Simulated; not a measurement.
# BiPt (zincblende): equation of state

One table from this session's results is given with a row withheld; the runs are named, their logs left out.

Method: DFT PBE, scalar-relativistic, plane waves, PAW.

2 further runs of the same task are left out: 1 that didn't finish, 1 set aside as unsound or not needed. Runs told in other sessions of the task aren't counted.

### Starting point

It takes space group F-43m (No. 216, cubic). The conventional cell has a = 6.242 Å, b = 6.242 Å, c = 6.242 Å, α = 90.00°, β = 90.00°, γ = 90.00°. Around Pt (site symmetry -43m) lie 4 Bi at 2.70 Å. Bi (site symmetry -43m) is surrounded by 4 Pt at 2.70 Å.

As a file:

```
CELL_PARAMETERS angstrom
0.00000 3.12088 3.12088
3.12088 0.00000 3.12088
3.12088 3.12088 0.00000
ATOMIC_POSITIONS crystal
Pt 0.00000 0.00000 0.00000
Bi 0.25000 0.25000 0.25000
```

This cell comes from an earlier session at PBE: 30.397 Å³/atom at 0.00 GPa, on a 10×10×10 mesh.

Volume factors to run: 0.980, 1.020, 0.960, 1.040, 1.070, 1.100, 0.945.

The first run:

input.yaml

```yaml
crystal:
  lattice:
    - [0.0, 3.099930922, 3.099930922]
    - [3.099930922, 0.0, 3.099930922]
    - [3.099930922, 3.099930922, 0.0]
  atoms:
    - { symbol: Pt, position: [0.0, 0.0, 0.0] }
    - { symbol: Bi, position: [0.25, 0.25, 0.25] }
basis:
  ecutwfc: 420
  ecutrho_ratio: 4
kpoints:
  mp_grid: { grid: [10, 10, 10] }
hamiltonian:
  xc: pbe
scf:
  occupations: { method: gaussian, width: 0.05 }
output:
  forces: true
  stress: true
  eigenvalues: true
```

Run with:

```console
> dft run input.yaml --threads 2 --pin off --max-ram 2662MiB --backend cpu --events-out ev --progress --plain --runs-dir out
```

Steps of the session up to this table: Volume × 0.980; At 1.020 of the relaxed volume; At 0.960 of the relaxed volume; At 1.040 of the relaxed volume; Volume × 1.070; Volume × 1.100; Volume × 0.945.

One table of the session follows, with a row left open; its other results are not shown here.

It belongs to the step «The fit». 

```
volume (Å³/atom)  energy (meV/atom)  pressure (GPa)
          28.725              20.93            4.28
          29.181              10.81            2.93
          29.789               2.74            1.39
          30.397               0.00            0.00
          31.005                  ?               ?
          31.613               9.61           -2.47
          32.525              28.16           -3.99
          33.437              54.44           -5.20
```

Q: Estimate the row for volume (Å³/atom) = 31.005 from the others.

Worked estimate for «energy (meV/atom)». A straight line through the neighbours (30.397, 0.00) and (31.613, 9.61) gives 0.00 + (9.61 − 0.00) × (31.005 − 30.397) / (31.613 − 30.397) = 4.80; a parabola fitted to 4 rows on both sides gives 2.55.

**Answer.** energy (meV/atom): 2.41; pressure (GPa): -1.30. In «energy (meV/atom)» the line misses by +2.39 and the parabola by +0.14.

Run times: 8 of the runs behind this (PBE single point; inputs of 2 atoms) needed 1.8 to 20 s of wall time each (median 2.2 s), on 2 threads of Arm Neoverse V2. The hosts were shared, and the program was a development build.
